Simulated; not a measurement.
Method: DFT PBE, scalar-relativistic, plane waves, PAW. Settings: cutoff 420 eV, Γ-centred meshes spaced at most about 0.3 Å⁻¹, and about 0.25 Å⁻¹ or finer for metals (2π included), Gaussian smearing. Collinear spin in cells that started with moments and kept them past the coarse steps, no spin elsewhere.

Each of these unrelaxed guesses is relaxed in cell and atoms within its symmetry. A guess keeps its type if space group and coordination stay and the shape of the cell changes little (axis ratios within about 15 %, angles within 6°); the volume may change.

1. Hf3TiN4 (collinear spin from parallel moments)

```
CELL_PARAMETERS angstrom
3.43183 0.00000 0.00000
0.00000 3.43183 0.00000
0.00000 0.00000 9.70669
ATOMIC_POSITIONS crystal
Hf 0.00000 0.00000 0.75000
Hf 0.00000 0.00000 0.25000
Hf 0.50000 0.50000 0.50000
Ti 0.50000 0.50000 0.00000
N 0.00000 0.00000 0.00000
N 0.50000 0.50000 0.25000
N 0.00000 0.00000 0.50000
N 0.50000 0.50000 0.75000
```

2. MoW5

```
CELL_PARAMETERS angstrom
2.91078 0.00000 0.00000
-1.45539 2.52081 0.00000
0.00000 0.00000 14.25984
ATOMIC_POSITIONS crystal
Mo 0.00000 0.00000 0.00000
W 0.33333 0.66667 0.83333
W 0.66667 0.33333 0.66667
W 0.00000 0.00000 0.50000
W 0.33333 0.66667 0.33333
W 0.66667 0.33333 0.16667
```

3. SiC2

```
CELL_PARAMETERS angstrom
2.64472 0.00000 0.00000
-1.32236 2.29040 0.00000
0.00000 0.00000 13.47900
ATOMIC_POSITIONS crystal
Si 0.33333 0.66667 0.41667
Si 0.66667 0.33333 0.58333
C 0.33333 0.66667 0.75000
C 0.33333 0.66667 0.08333
C 0.66667 0.33333 0.91667
C 0.66667 0.33333 0.25000
```

4. Li2TaO3 (collinear spin from parallel moments)

```
CELL_PARAMETERS angstrom
4.20241 0.00000 0.00000
-2.10121 3.63939 0.00000
0.00000 0.00000 5.12554
ATOMIC_POSITIONS crystal
Li 0.66667 0.33333 0.77005
Li 0.33333 0.66667 0.22995
Ta 0.00000 0.00000 0.50000
O 0.50000 0.00000 0.00000
O 0.50000 0.50000 0.00000
O 0.00000 0.50000 0.00000
```

5. Al2GaP3

```
CELL_PARAMETERS angstrom
-1.86388 1.86388 7.90778
1.86388 -1.86388 7.90778
1.86388 1.86388 -7.90778
ATOMIC_POSITIONS crystal
Al 0.83333 0.83333 0.00000
Al 0.16667 0.16667 0.00000
Ga 0.50000 0.50000 0.00000
P 0.58333 0.08333 0.50000
P 0.25000 0.75000 0.50000
P 0.91667 0.41667 0.50000
```

Question: Which guesses survive the relaxation?

Answer: Guesses 1, 2 and 5 keep their type.

| guess | kept | start group | end group | V start (Å³/atom) | V end | b/a and c/a, end over start | nearest neighbours start | nearest neighbours end |
| --- | --- | --- | --- | --- | --- | --- | --- | --- |
| 1 | yes | P4/mmm | P4/mmm | 14.3 | 11.3 | 1.00, 1.00 | Hf 6, N 6, Ti 6 | Hf 6, N 6, Ti 6 |
| 2 | yes | P-3m1 | P-3m1 | 17.4 | 16.4 | 1.00, 1.07 | Mo 12, W 12 | Mo 12, W 12 |
| 3 | no | P-3m1 | P-3m1 | 13.6 | 8.9 | 1.00, 0.53 | C 12, Si 12 | C 1, Si 3 |
| 4 | no | P-3m1 | P6/mmm | 13.1 | 8.8 | - | Li 3, O 2, Ta 6 | Li 6, O 4, Ta 20 |
| 5 | yes | I-4m2 | I-4m2 | 18.3 | 20.9 | 1.00, 1.00 | Al 4, Ga 4, P 4 | Al 4, Ga 4, P 4 |

Neighbours count within 15 % of an atom's shortest distance; end groups are read at 0.02 Å (0.05 Å in metals).

Spin–orbit coupling, which can matter for Hf, Ta and W, is left out. The magnetic state reached may not be the lowest. Cells relaxed within their symmetry can be saddle points.

Cost: 5 of the runs behind this (PBE cell relaxation; inputs of 6 to 8 atoms) took 3.3 to 7 min of wall time each (median 4.6 min), on one thread of AMD EPYC (Zen 3) or Intel Xeon at 2.5 GHz (Skylake/Cascade Lake). Launch command: `dft run input.yaml --threads 1 --pin off --max-ram 2560MiB --backend cpu --events-out ev --progress --plain --runs-dir out`. The hosts were shared, so the times are rough. The program was a development build.
